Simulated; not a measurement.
Elements on the sites of an ideal hcp lattice, at a guessed lattice constant:

```xyz
20
Lattice="3.9126 -2.2589 -4.1734 3.9126 -2.2589 4.1734 -1.3042 -6.7767 0.0000" Properties=species:S:1:pos:R:3 pbc="T T T"
Co    5.2168   -3.0119    1.0433
Ni    1.3042   -5.2708    1.0433
Ni    5.2168   -7.5297    1.0433
Ni    3.9126   -5.2708    1.0433
Ni    1.3042   -0.7530    1.0433
Ni    2.6084   -7.5297   -3.1300
Ni    6.5210   -5.2708    1.0433
Ni    2.6083   -6.0238   -1.0433
Ni    1.3042   -3.7648   -1.0433
Ni    3.9125   -3.7648   -1.0433
Ni    0.0000   -6.0238   -1.0433
Rh    3.9126   -5.2708   -3.1300
Rh    2.6084   -3.0119    1.0433
Rh    2.6084   -7.5297    1.0433
Rh    2.6083   -6.0238    3.1300
Rh    5.2167   -6.0238   -1.0433
Rh    3.9125   -3.7648    3.1300
Rh    6.5209   -3.7648   -1.0433
Rh    3.9125   -8.2827   -1.0433
Rh    2.6083   -1.5059   -1.0433
```

Cell and atoms were relaxed without symmetry on coarser meshes and computed once more. The calculation used an electronic-structure code, DFT PBE, scalar-relativistic, plane waves, PAW.

Plane waves to 420 eV, a k mesh through Γ of 5×5×5 on the computed 20-atom cell and Gaussian smearing (0.10 eV); collinear spin from starting moments 2.09 0.81 0.84 0.85 0.86 0.85 0.85 0.8 0.84 0.85 0.85 0.52 0.5 0.47 0.47 0.47 0.49 0.53 0.52 0.59 μB.

The relaxation ran on 2×2×2 (shifted) k points with a smearing of 0.1 eV, from sites shaken by 0.02 Å.

Question: What does the relaxation give?

Answer: A volume of 12.56 Å³/atom and no gap on the mesh. It lies 0.06 eV/atom above the elements' standard states (static lattices, no corrections for gases). The atoms leave their sites by 0.04 Å (root mean square) and 0.07 Å at most, and the cell stretches by up to 0.8 % at fixed volume. One magnetic start was tried.

```yaml
crystal:
  lattice:
    - [3.90841, -2.25460, -4.21671]
    - [3.92208, -2.24667, 4.22523]
    - [-1.34672, -6.82402, -0.00858]
  atoms:
    - { symbol: Co, position: [0.54414, 0.79266, 0.99711] }
    - { symbol: Ni, position: [0.14515, 0.38595, 0.59865] }
    - { symbol: Ni, position: [0.63485, 0.89559, 0.60460] }
    - { symbol: Ni, position: [0.44418, 0.69048, 0.39701] }
    - { symbol: Ni, position: [0.03477, 0.28475, 0.99739] }
    - { symbol: Ni, position: [0.84041, 0.08980, 0.79816] }
    - { symbol: Ni, position: [0.73540, 0.99235, 0.20033] }
    - { symbol: Ni, position: [0.55363, 0.30539, 0.59775] }
    - { symbol: Ni, position: [0.36922, 0.11115, 0.40132] }
    - { symbol: Ni, position: [0.65701, 0.40955, 0.20110] }
    - { symbol: Ni, position: [0.26369, 0.01587, 0.79491] }
    - { symbol: Rh, position: [0.93392, 0.19045, 0.40198] }
    - { symbol: Rh, position: [0.24479, 0.48972, 0.20221] }
    - { symbol: Rh, position: [0.34253, 0.59115, 0.79621] }
    - { symbol: Rh, position: [0.06521, 0.81433, 0.59632] }
    - { symbol: Rh, position: [0.85059, 0.61193, 0.40334] }
    - { symbol: Rh, position: [0.16592, 0.91355, 0.19509] }
    - { symbol: Rh, position: [0.95453, 0.71466, 0.00050] }
    - { symbol: Rh, position: [0.76223, 0.50857, 0.79875] }
    - { symbol: Rh, position: [0.46457, 0.20485, 0.99654] }
```

The final mesh leaves forces up to 0.14 eV/Å and stresses up to 0.5 GPa: the relaxation ran on a coarser mesh, so the cell's shape, its bonds and its energy belong partly to that mesh.

Cost: 2 runs of about 62 core-minutes in all (earlier runs that led there not counted), on Arm Neoverse V2 (shared hosts).